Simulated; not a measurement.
Input

```yaml
crystal:
  lattice:
    - [3.0513459306, 0.0, 0.0]
    - [-1.5256729653, 2.6425430916, 0.0]
    - [0.0, 0.0, 10.4439749941]
  atoms:
    - { symbol: Ta, position: [0.0, 1.0, 1.0] }
    - { symbol: Ta, position: [0.0, 1.0, 0.5] }
    - { symbol: Ta, position: [0.3333333333, 0.6666666667, 0.25] }
    - { symbol: Ta, position: [0.6666666667, 0.3333333333, 0.75] }
hamiltonian:
  xc: pbe
  pseudopotentials:
    kind: paw
    paw:
      Ta: "pseudopotentials/Ta.paw"
basis:
  ecutwfc: 420
  fft_grid_basis: typed
kpoints:
  mp_grid: { grid: [14, 14, 4], shift: [0, 0, 0] }
magnetization:
  spin_polarized: false
scf:
  occupations: { method: fermi_dirac, width: 0.1 }
  lower_state_search: "off"
output:
  stress: true
```

and its output:

```
Engine: dft, x86_64-unknown-linux-gnu
Pseudopotentials: kind: paw
Pseudopotential: Ta, paw, valence charge 13, recommended cutoff 420 eV (normal) 
Functional definition: PBE
  parameter kappa = 0.804
  parameter beta = 0.06672455060314922
  exchange = pbe_x(kappa = kappa, mu = beta*pi^2/3)
  correlation = pbe_c(beta = beta)
Crystal: 4 atoms, lattice volume = 84.213 Å³
Basis set: ecut = 420 eV, 1619 PW (Γ)
Bands: 32, of which v1, the nominal top of the filled ones, is band 26 counted from 1 (25 counted from 0)
Symmetry: 24 space group operations
Space group: P63/mmc (ITA 194), of the structure as read, at distance tolerance 4.4e-5 Å
k-points: 72 of 784
Non-local potential: Ta, projectors of the file, l = 0: 3, l = 1: 2, l = 2: 2, l = 3: 1
PAW form: soft (Blöchl's): semilocal exchange-correlation on the pseudo side does not see the compensation charge
PAW one-centre angular grid: Ta, 590 points (default); XC on 64 Gauss nodes
Initial density: superposition of atomic densities (neutral atoms: chi_scale 0, normalization atom), corrected by the library's trained network
Initial wavefunctions: pseudopotential atomic-orbital guess
Functional: x = pbe(κ = 0.804, μ = 0.2195149727645171), c = pbe(β = 0.06672455060314922)
SCF iter   1: F=—  HF=-39727.539363 eV  |F-HF|=—  |Δ(HF+E_count)|=         —  Δρ=5.56e-3  dr2=8.68e-2  ethr=1.77e-3  ⟨swp⟩=4.1  Hψ=8948  notcnv=0
SCF iter   2: F=—  HF=-39727.533767 eV  |F-HF|=—  |Δ(HF+E_count)|=   5.60e-3  Δρ=2.80e-3  dr2=1.70e-2  ethr=1.67e-4  ⟨swp⟩=1.0  Hψ=2880  notcnv=0
SCF iter   3: F=—  HF=-39727.532817 eV  |F-HF|=—  |Δ(HF+E_count)|=   9.50e-4  Δρ=4.82e-4  dr2=1.27e-4  ethr=3.26e-5  ⟨swp⟩=1.2  Hψ=2337  notcnv=0
SCF iter   4: F=—  HF=-39727.532813 eV  |F-HF|=—  |Δ(HF+E_count)|=   4.61e-6  Δρ=7.01e-5  dr2=5.44e-6  ethr=2.44e-7  ⟨swp⟩=2.0  Hψ=3014  notcnv=0
SCF iter   5: F=—  HF=-39727.532805 eV  |F-HF|=—  |Δ(HF+E_count)|=   7.99e-6  Δρ=1.55e-5  dr2=2.40e-7  ethr=1.05e-8  ⟨swp⟩=2.0  Hψ=2944  notcnv=0
SCF iter   6: F=-39727.532805 eV  HF=-39727.532805 eV  |F-HF|=2.28e-9  |Δ(HF+E_count)|=   8.12e-9  Δρ=3.25e-6  dr2=9.01e-9  ethr=1.92e-10  ⟨swp⟩=4.0  Hψ=7176  notcnv=0
SCF 1 converged in 6 iterations: F = -39727.532805 eV  dr2 = 9.01e-9
SCF converged after 6 iterations
Free energy (F): -39727.532805 eV
Harris-Foulkes:  -39727.532805 eV  (|F-HF|=2.28e-9)
Internal energy: -39727.358977 eV  (E = F + TS)
E sigma→0 (E₀):  -39727.445891 eV
Entropy (-TS):   -0.173828 eV (-43.457 meV/atom)
Fermi energy:    15.931357 eV
--- Per-component energies (eV) ---
  E_band       = -580.456002
  E_kinetic    = 1444.265872
  E_local      = -2547.644240  (includes V_loc(G=0)·N_el)
  E_nonlocal   = 53.072553
  E_hartree    = 861.714642
  E_xc         = -866.488016
  E_vxc        = -806.336464  (∫ρ·V_xc dr)
  E_paw        = -33582.990235  (= ΣΔE_a)
  E_vpaw       = -447.240879  (= ΣTr[D̂ρ^β])
  E_aug_tail   = 0.000595  (compensation charges beyond the density's cutoff)
  E_ewald      = -5089.290148
  E_smearing   = -0.173828  (= −TS)
  E_closure    = -0.000000  (closes the sum)
  Σ components = -39727.532805   (vs F -39727.532805, Δ=0.00e0)
--- Stress (GPa, compression-positive) ---
      -17.378901       0.000000       0.000000
        0.000000     -17.378901       0.000000
        0.000000       0.000000     -17.296961
  P = ⅓ Tr σ = -17.3516 GPa (-173.516 kbar)
```

Launched by

```sh
dft run input.yaml --threads 1 --pin off --max-ram 3584MiB --backend cpu --events-out ev --progress --plain --runs-dir out
```

On 1 thread of Intel(R) Xeon(R) Platinum 8259CL CPU @ 2.50GHz (Skylake/Cascade Lake) (shared host) this took about 9 s of wall time and 9 s of CPU time.
